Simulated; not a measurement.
Mg₃ZnO₄ (Amm2)

Theory: DFT PBE, scalar-relativistic, plane waves, PAW.

Plane waves to 420 eV, a k mesh through Γ of 8×6×6 on the computed 8-atom cell and Gaussian smearing (0.02 eV); no spin polarisation.

The structure is relaxed at this level of theory with its symmetry kept, and needn't be the ground state of this composition.

Space group Amm2 (No. 38), orthorhombic, a = 3.295 Å, b = 7.895 Å, c = 7.852 Å. Around Mg on a site of symmetry mm2 lie 4 O at 1.97–2.01 Å and 1 Zn at 2.81 Å; Mg on a site of symmetry m has 4 O at 1.96–2.02 Å; Zn has 4 O at 1.98–2.04 Å and 1 Mg at 2.81 Å; around O on a site of symmetry m lie 3 Mg at 1.96–2.01 Å and 1 Zn at 2.04 Å; O on a site of symmetry mm2 is surrounded by 2 Zn at 1.98 Å and 2 Mg at 2.02 Å; O on a second site of symmetry mm2 has 4 Mg at 1.97–2.01 Å.

```json
{
  "Volume per atom": "12.77 Å³",
  "Formation energy from the elements' standard states (uncorrected)": "-2.303 eV/atom",
  "Kohn–Sham band gap": "2.48 eV, direct at Γ",
  "Orbital (Löwdin) character of the top 1 eV of the valence band": "O 2p 88 %, Zn 3d 9 %",
  "Orbital (Löwdin) character of the lowest 1 eV of the conduction band": "Mg 3s 42 %, O 2s 22 %, Zn 4s 19 %, O 2p 13 %",
  "Electron masses at the edge by direction of the standard setting (m_e; one valley, along these axes only; no spin-orbit coupling)": "x: 0.31; y: 0.33; z: 0.32",
  "Hole masses at the edge by direction of the standard setting (m_e; one valley, along these axes only; no spin-orbit coupling)": "x: 6.9, 0.46; y: 0.85, 11; z: 2.5, 15",
  "Bader charge by site (e)": "Mg (1 in the cell) 1.71, Mg (2 in the cell) 1.71, Zn (1 in the cell) 1.18, O (2 in the cell) -1.58, O (1 in the cell) -1.44, O (1 in the cell) -1.70"
}
```

The cell was found from a structure generator's guess, not taken from experiment. Kohn–Sham gaps at this level usually fall short of measured ones. Löwdin shares on free-atom orbitals overweight diffuse shells in the empty bands.

Wall times with 8 atoms in the input, where recorded: PBE cell relaxation, 4.1 min; PBE single point, 7 min. They ran on one thread of Intel Xeon at 2.5 GHz (Skylake/Cascade Lake). Launch command: `dft run input.yaml --threads 1 --pin off --max-ram 2560MiB --backend cpu --events-out ev --progress --plain --runs-dir out`. The times give a sense of scale, and aren't a controlled comparison. The hosts were shared, and the program was a development build.
